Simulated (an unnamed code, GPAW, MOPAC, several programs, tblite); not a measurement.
## Many methods on one cell: PbSe₂ (2H monolayer)

PbSe₂ as a 2H monolayer, relaxed with r2SCAN in the unnamed code, was computed with several methods. The sheet's in-plane cell has a = 3.879 Å, b = 3.879 Å (γ = 120.0°), and its outermost atoms lie 3.58 Å apart along the normal. Around Pb lie 6 Se at 2.87 Å; around Se lie 3 Pb at 2.87 Å. These are computed values for a spin-unpolarised cell that may be hypothetical; none is a measurement.

```xyz
3
Lattice="3.8790 0.0000 0.0000 -1.9395 3.3593 0.0000 0.0000 0.0000 30.8060" Properties=species:S:1:pos:R:3 pbc="T T F"
Pb    0.0000    2.2396    9.0000
Se    1.9395    1.1198   10.7910
Se    1.9395    1.1198    7.2090
```
Two periodic directions, a and b.

Gaps and times are for a single point on this cell. Times are rough, from shared hosts (Arm Neoverse V1), and each method has its own mesh and cell size. PM6 (MOPAC): levels, charges or heat of formation failed a check of plausibility, so no values are given. PM6 (MOPAC), PM7 (MOPAC), GFN1-xTB (tblite), GFN2-xTB (tblite) treat a cluster of cells at its zone centre, which samples few k points: where these miss a band edge, the gap comes out too large for that reason alone. Gaps from k meshes are read at a limited set of points (mesh, symmetry points, PBE's band edges), so each method's own least gap may be somewhat smaller. xTB and the PM methods were fitted mostly to molecules, and can miss a solid's gap by electronvolts. Minimal bases can be far off for gaps. d marks a direct gap, i an indirect one (no mark: not told apart), a dash a value that wasn't computed or didn't pass its checks.

```tsv
method	kind	gap (eV)	atoms computed	processor time
PM7 (MOPAC)	semi-empirical	4.42	27	
PM6 (MOPAC)	semi-empirical	–	27	
GFN1-xTB (tblite)	tight binding	0.57	27	
GFN2-xTB (tblite)	tight binding	0	27	
light PBE (260 eV and a coarse mesh)	light plane-wave	overlap 0.43	3	5.7 s
PBE/single zeta (GPAW)	small basis	overlap 0.34	3	
PBE	semilocal	overlap 0.42	3	25 s
r2SCAN	semilocal	overlap 0.34	3	68 s
```

With PBE and r2SCAN the bands overlap or touch, or nearly. Semilocal functionals can close a real gap, so this doesn't show a metal; small gaps of other methods may in turn close between the points read or with spin-orbit coupling, and the solid may be a semimetal.

Spin-orbit coupling is left out; in compounds of Pb, Bi, Tl or Hg it can lower a gap by up to about 1 eV, split its edges or invert the bands.
